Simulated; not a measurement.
# LaIr2Si2 (ThCr2Si2 type): how the settings move a single-point run

Aim: see which settings change the result for LaIr2Si2 (ThCr2Si2 type), by how much, and at what cost.

Computed with an electronic-structure code (reference: DFT PBE, spin-orbit coupling, plane waves, PAW, unless a step's input says otherwise).

3 further runs of the same task are left out: 2 that didn't finish, 1 set aside as unsound or not needed.

## Step 1: The system as given

Symmetry: I4/mmm, No. 139, tetragonal system. The conventional cell has a = 4.141 Å, b = 4.141 Å, c = 10.353 Å, α = 90.00°, β = 90.00°, γ = 90.00°. La (site symmetry 4/mmm) has 8 Si at 3.21 Å and 8 Ir at 3.31 Å as nearest neighbours. Ir (site symmetry -4m2) has 4 Si at 2.43 Å as nearest neighbours. Si (site symmetry 4mm) has 4 Ir at 2.43 Å and 1 Si at 2.63 Å and 4 La at 3.21 Å as nearest neighbours.

Coordinates:

```xyz
5
Lattice="-2.0706 2.0706 5.1767 2.0706 -2.0706 5.1767 2.0706 2.0706 -5.1767" Properties=species:S:1:pos:R:3 pbc="T T T"
La    0.0000    0.0000    0.0000
Ir    0.0000    2.0706    2.5884
Ir    2.0706    0.0000    2.5884
Si    0.0000    0.0000    3.8604
Si    0.0000    0.0000    6.4931
```

## Step 2: Baseline

The input, input.yaml:

```yaml
crystal:
  lattice:
    - [-2.0706426339, 2.0706426339, 5.1767169676]
    - [2.0706426339, -2.0706426339, 5.1767169676]
    - [2.0706426339, 2.0706426339, -5.1767169676]
  atoms:
    - { symbol: La, position: [0.0, 0.0, 0.0] }
    - { symbol: Ir, position: [0.75, 0.25, 0.5] }
    - { symbol: Ir, position: [0.25, 0.75, 0.5] }
    - { symbol: Si, position: [0.3728592123, 0.3728592123, 0.0] }
    - { symbol: Si, position: [0.6271407877, 0.6271407877, 0.0] }
basis:
  ecutwfc: 420
  ecutrho_ratio: 4
kpoints:
  mp_grid: { grid: [10, 10, 10] }
  band_path:
    path:
      - [[0.0, 0.0, 0.0], [0.0, 0.0, 0.5], [0.25, 0.25, 0.25], [0.0, 0.5, 0.0], [0.0, 0.0, 0.0], [0.5, 0.5, -0.5], [0.28999829, 0.71000171, -0.28999829]]
      - [[-0.28999829, 0.28999829, 0.28999829], [0.0, 0.0, 0.0]]
      - [[0.0, 0.0, 0.5], [-0.07999659, 0.07999659, 0.5]]
      - [[0.5, 0.5, -0.07999659], [0.5, 0.5, -0.5]]
    npoints: 10
hamiltonian:
  xc: pbe
scf:
  occupations: { method: gaussian, width: 0.05 }
  n_extra_bands: 41
output:
  forces: true
  stress: true
  eigenvalues: true
  populations: true
  hubbard: { sites: [{ species: La, l: f }] }
  dos: { projected: true, de: 0.02, nscf_kmesh: { grid: [15, 15, 15] } }
  bader: false
  write_density: true
  write_potential: true
  elf: true
  volumetric_format: npy
magnetization:
  noncollinear: true
  spin_orbit: true
checkpoint:
  read: start.run
  write: ck
  compress: false
  write_wavefunctions: false
  write_every: 100000
```

The run is started by

```console
> dft run input.yaml --threads 4 --pin off --max-ram 8192MiB --backend cpu --events-out ev --progress --plain --runs-dir out
```

## Step 3: Changed: ecutwfc 800 eV, mp_grid.grid [8, 8, 8]

The input, input.yaml:

```yaml
crystal:
  lattice:
    - [-2.0706426339, 2.0706426339, 5.1767169676]
    - [2.0706426339, -2.0706426339, 5.1767169676]
    - [2.0706426339, 2.0706426339, -5.1767169676]
  atoms:
    - { symbol: La, position: [0.0, 0.0, 0.0] }
    - { symbol: Ir, position: [0.75, 0.25, 0.5] }
    - { symbol: Ir, position: [0.25, 0.75, 0.5] }
    - { symbol: Si, position: [0.3728592123, 0.3728592123, 0.0] }
    - { symbol: Si, position: [0.6271407877, 0.6271407877, 0.0] }
basis:
  ecutwfc: "800 eV"
  ecutrho_ratio: 4
kpoints:
  mp_grid: { grid: [8, 8, 8] }
hamiltonian:
  xc: pbe
scf:
  occupations: { method: gaussian, width: 0.05 }
output:
  forces: true
  stress: true
  write_density: true
  write_potential: true
  elf: true
  volumetric_format: npy
magnetization:
  noncollinear: true
  spin_orbit: true
```

## Step 4: Variant: preconditioner none

The input, input.yaml:

```yaml
crystal:
  lattice:
    - [-2.0706426339, 2.0706426339, 5.1767169676]
    - [2.0706426339, -2.0706426339, 5.1767169676]
    - [2.0706426339, 2.0706426339, -5.1767169676]
  atoms:
    - { symbol: La, position: [0.0, 0.0, 0.0] }
    - { symbol: Ir, position: [0.75, 0.25, 0.5] }
    - { symbol: Ir, position: [0.25, 0.75, 0.5] }
    - { symbol: Si, position: [0.3728592123, 0.3728592123, 0.0] }
    - { symbol: Si, position: [0.6271407877, 0.6271407877, 0.0] }
basis:
  ecutwfc: 420
  ecutrho_ratio: 4
kpoints:
  mp_grid: { grid: [10, 10, 10] }
hamiltonian:
  xc: pbe
scf:
  occupations: { method: gaussian, width: 0.05 }
  mixing: { preconditioner: none }
output:
  forces: true
  stress: true
magnetization:
  noncollinear: true
  spin_orbit: true
```

## Step 5: Variant: mixing.algorithm broyden, mixing.beta 0.5

The input, input.yaml:

```yaml
crystal:
  lattice:
    - [-2.0706426339, 2.0706426339, 5.1767169676]
    - [2.0706426339, -2.0706426339, 5.1767169676]
    - [2.0706426339, 2.0706426339, -5.1767169676]
  atoms:
    - { symbol: La, position: [0.0, 0.0, 0.0] }
    - { symbol: Ir, position: [0.75, 0.25, 0.5] }
    - { symbol: Ir, position: [0.25, 0.75, 0.5] }
    - { symbol: Si, position: [0.3728592123, 0.3728592123, 0.0] }
    - { symbol: Si, position: [0.6271407877, 0.6271407877, 0.0] }
basis:
  ecutwfc: 420
  ecutrho_ratio: 4
kpoints:
  mp_grid: { grid: [10, 10, 10] }
hamiltonian:
  xc: pbe
scf:
  occupations: { method: gaussian, width: 0.05 }
  mixing: { algorithm: broyden, beta: 0.5 }
output:
  forces: true
  stress: true
  write_density: true
  write_potential: true
  elf: true
  volumetric_format: npy
magnetization:
  noncollinear: true
  spin_orbit: true
```

Q: Predict the outcome of this session. Wanted: for each run, ending; energy change; pressure; gap; force.

As calculated:

```tsv
run	ending	energy change	pressure (GPa)	gap (eV)	force (eV/Å)	cycles	time
reference	converged	0	0.0	0.00	0.00	-	2.5 min
1: ecutwfc 800 eV, mp_grid.grid [8, 8, 8]	converged	-1.0 meV/atom	0.0	0.00	0.01	9	44 s
2: preconditioner none	converged	0.0 meV/atom	0.0	0.00	0.00	12	30 s
3: mixing.algorithm broyden, mixing.beta 0.5	converged	0.0 meV/atom	0.0	0.00	0.00	11	36 s
```

Times don't compare one to one where runs were asked for different outputs or read a saved state (see the inputs); cycles may leave out searches for a lower state.

Residual by cycle in the longest SCF loop of each run; runs are numbered as in the table. The quantity is the density residual dr2, in eV.

```tsv
cycle	reference	run 1	run 2	run 3
1	4.1e-11	31.4	31.1	31.1
2	1.8e-11	2.42	25.6	0.844
3	9.6e-12	0.556	0.889	0.275
4	-	0.0524	0.357	0.0887
5	-	0.00196	0.22	0.0167
6	-	7.2e-5	0.0889	6.1e-4
7	-	2.8e-6	0.018	0.00146
8	-	1.2e-7	0.00324	8.9e-5
9	-	2.0e-8	2.0e-4	6.8e-6
10	-	-	3.3e-7	1.5e-7
11	-	-	2.7e-8	2.5e-8
12	-	-	9.2e-10	-
```

Of the converged runs whose energies compare with the reference's, «ecutwfc 800 eV, mp_grid.grid [8, 8, 8]» moves the energy most (-1.0 meV/atom).

Time and hardware: 5 timed runs behind this (inputs of 5 atoms; 1 unconverged or failed) lasted 30 s to 3.1 min of wall time each (median 44 s), on 4 threads of Intel Xeon Platinum 8488C (Sapphire Rapids). The hosts were shared, so the times are rough. The program was a development build.
